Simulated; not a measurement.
A relaxed cell of Ga2TeO2 is given with its symmetry left out. The cell was found from a structure generator's guess, not taken from experiment.

The calculation used DFT PBE, scalar-relativistic, plane waves, PAW. Cutoff 420 eV, Γ-centred mesh, Gaussian smearing, no spin polarisation.

```
Ga Te O
1.0
     3.47444    0.00000    0.00000
     0.00000    3.47444    0.00000
     0.00000    0.00000    8.10927
Ga Te O
2 1 2
Direct
  0.50000 0.50000 0.35042
  0.50000 0.50000 0.64958
  0.50000 0.50000 0.00000
  0.50000 0.00000 0.50000
  0.00000 0.50000 0.50000
```

Energies over the elements count from the elements' standard structures at the same level (O₂ as a molecule), with no fitted energy shifts.

Problem. Find its symmetry and describe it.

Solution. P4/mmm (No. 123). Conventional cell: a = 3.474 Å, c = 8.109 Å. Ga has 4 O at 2.12 Å, 1 Ga at 2.43 Å and 1 Te at 2.84 Å; around Te lie 2 Ga at 2.84 Å and 4 Te at 3.47 Å; O is surrounded by 4 Ga at 2.12 Å and 4 O at 2.46 Å.

Problem. How far does it lie from the elements in energy?

Solution. −0.37 eV/atom.

Problem. Is it a metal?

Solution. Yes, bands cross the Fermi level on the 10×10×6 mesh.

The last run used a 10×10×6 mesh (in the run's order of axes) for its 5-atom cell and Gaussian smearing of 0.10 eV. Spin–orbit coupling, which can matter for Te, is left out. The reference form of Te is held partly by dispersion forces, which this level lacks. A structure relaxed within its symmetry needn't be a true minimum. Another cell of Ga2TeO2 relaxed alike, in P6_3/mmc, lies 0.51 eV/atom lower, so this cell isn't the stable form at this level.

Wall-clock times, where recorded: PBE single point (5 atoms), 3.5 s; PBE cell relaxation (4 runs, 5 to 10 atoms), 17 s to 3.6 min each. They ran on one thread of Arm Neoverse V2. Launch command: `dft run input.yaml --threads 1 --pin off --max-ram 2560MiB --backend cpu --events-out ev --progress --plain --runs-dir out`. The times give a sense of scale, and aren't a controlled comparison. The hosts were shared, and the program was a development build.
